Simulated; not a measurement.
Trial structures of ScF: starts and ends

These are results of DFT PBE, scalar-relativistic, plane waves, PAW, not measurements. All cells share a 420 eV cutoff and Γ-centred k meshes spaced about 0.3 Å⁻¹ or finer (0.25 for metals, 2π included). Collinear spin in cells that started with moments and kept them past the coarse steps, no spin elsewhere.

Each guess was relaxed in cell and atoms at zero pressure, within the symmetry of its start. These are static total energies at zero pressure. Coordination counts F atoms around Sc (those within 1.25 times the shortest such distance or 1.15 times the sum of covalent radii, 1.27 where that leaves under three).

```json
{"guess": "1", "made from": "VO type", "start group": "P2_1/m", "V start (Å³/atom)": "14.1", "end group": "?", "V end (Å³/atom)": "?", "coordination at the end": "?", "gap on mesh (eV)": "?", "largest moment (μB)": "?", "E over the lowest end (meV/atom)": "?"}
{"guess": "2", "made from": "a cell proposed by chemical analogy", "start group": "R-3m", "V start (Å³/atom)": "15.6", "end group": "R-3m", "V end (Å³/atom)": "17.3", "coordination at the end": "Sc 3", "gap on mesh (eV)": "0", "largest moment (μB)": "0.3", "E over the lowest end (meV/atom)": "0"}
{"guess": "3", "made from": "a cell proposed by chemical analogy", "start group": "R-3m", "V start (Å³/atom)": "15.6", "end group": "R-3m", "V end (Å³/atom)": "18.6", "coordination at the end": "Sc 3", "gap on mesh (eV)": "0", "largest moment (μB)": "0.3", "E over the lowest end (meV/atom)": "3"}
{"guess": "4", "made from": "a cell proposed by chemical analogy", "start group": "P4/nmm", "V start (Å³/atom)": "14.6", "end group": "P4/nmm (litharge)", "V end (Å³/atom)": "15.9", "coordination at the end": "Sc 4", "gap on mesh (eV)": "0", "largest moment (μB)": "-", "E over the lowest end (meV/atom)": "28"}
```

Guess 1 as it starts:

```cif
data_structure
_symmetry_space_group_name_H-M 'P 1'
_symmetry_Int_Tables_number 1
_cell_length_a 3.4268
_cell_length_b 3.4239
_cell_length_c 4.8066
_cell_angle_alpha 90.000
_cell_angle_beta 90.297
_cell_angle_gamma 90.000
_cell_volume 56.40
loop_
_atom_site_label
_atom_site_type_symbol
_atom_site_fract_x
_atom_site_fract_y
_atom_site_fract_z
_atom_site_occupancy
Sc1 Sc 0.74855 0.25000 0.23664 1
Sc2 Sc 0.25145 0.75000 0.76336 1
F1 F 0.75168 0.25000 0.73711 1
F2 F 0.24832 0.75000 0.26289 1
```

Q: Predict the end of this guess and its energy over the lowest end.

A: It ends in space group P4/nmm (No. 129), with a = 3.171 Å, c = 5.589 Å, 14.0 Å³/atom and no gap, without spin. It lies 126 meV/atom over the lowest end, above guess 4 and so the highest of the set. Counting F atoms around Sc, this end has Sc 5 and the lowest (guess 2) has Sc 3.

```cif
data_structure
_symmetry_space_group_name_H-M 'P 1'
_symmetry_Int_Tables_number 1
_cell_length_a 3.1708
_cell_length_b 3.1708
_cell_length_c 5.5892
_cell_angle_alpha 90.000
_cell_angle_beta 90.000
_cell_angle_gamma 90.000
_cell_volume 56.20
loop_
_atom_site_label
_atom_site_type_symbol
_atom_site_fract_x
_atom_site_fract_y
_atom_site_fract_z
_atom_site_occupancy
Sc1 Sc 0.00000 0.50000 0.20884 1
Sc2 Sc 0.50000 0.00000 0.79116 1
F1 F 0.00000 0.50000 0.62769 1
F2 F 0.50000 0.00000 0.37231 1
```

Formation energies are uncorrected and refer to the elements' standard structures at the same level (F₂ as a molecule).

Q: Is the lowest end bound against the elements?

A: Yes: its formation energy is −2.49 eV/atom. Whether it is stable depends on the other phases of the system, which aren't compared here.

The k mesh leaves some 4 meV/atom of noise in the energy of each metallic cell. Weakly bound directions are ill-defined at this level, which has no dispersion term (R-3m at 17.3 Å³/atom, R-3m at 18.6 Å³/atom), and this can change margins and order among such cells. The zero gap of P4/nmm at 14.0 Å³/atom may come from the functional, which often closes small gaps, or the cell may be a true semimetal. The magnetic state reached may not be the lowest. Cells relaxed within their symmetry can be saddle points. A lower structure may well exist outside this small set. Some structure types and database cells were kept out of the candidates from the start, so a known form may be missing.

Time and hardware: 8 of the runs behind this (PBE cell relaxation; inputs of 4 atoms) took 14 s to 13 min of wall time each (median 51 s), on one thread of Intel Xeon Platinum 8375C (Ice Lake). Launch command: `dft run input.yaml --threads 1 --pin off --max-ram 2560MiB --backend cpu --events-out ev --progress --plain --runs-dir out`. The hosts were shared, so the times are rough. The program was a development build.
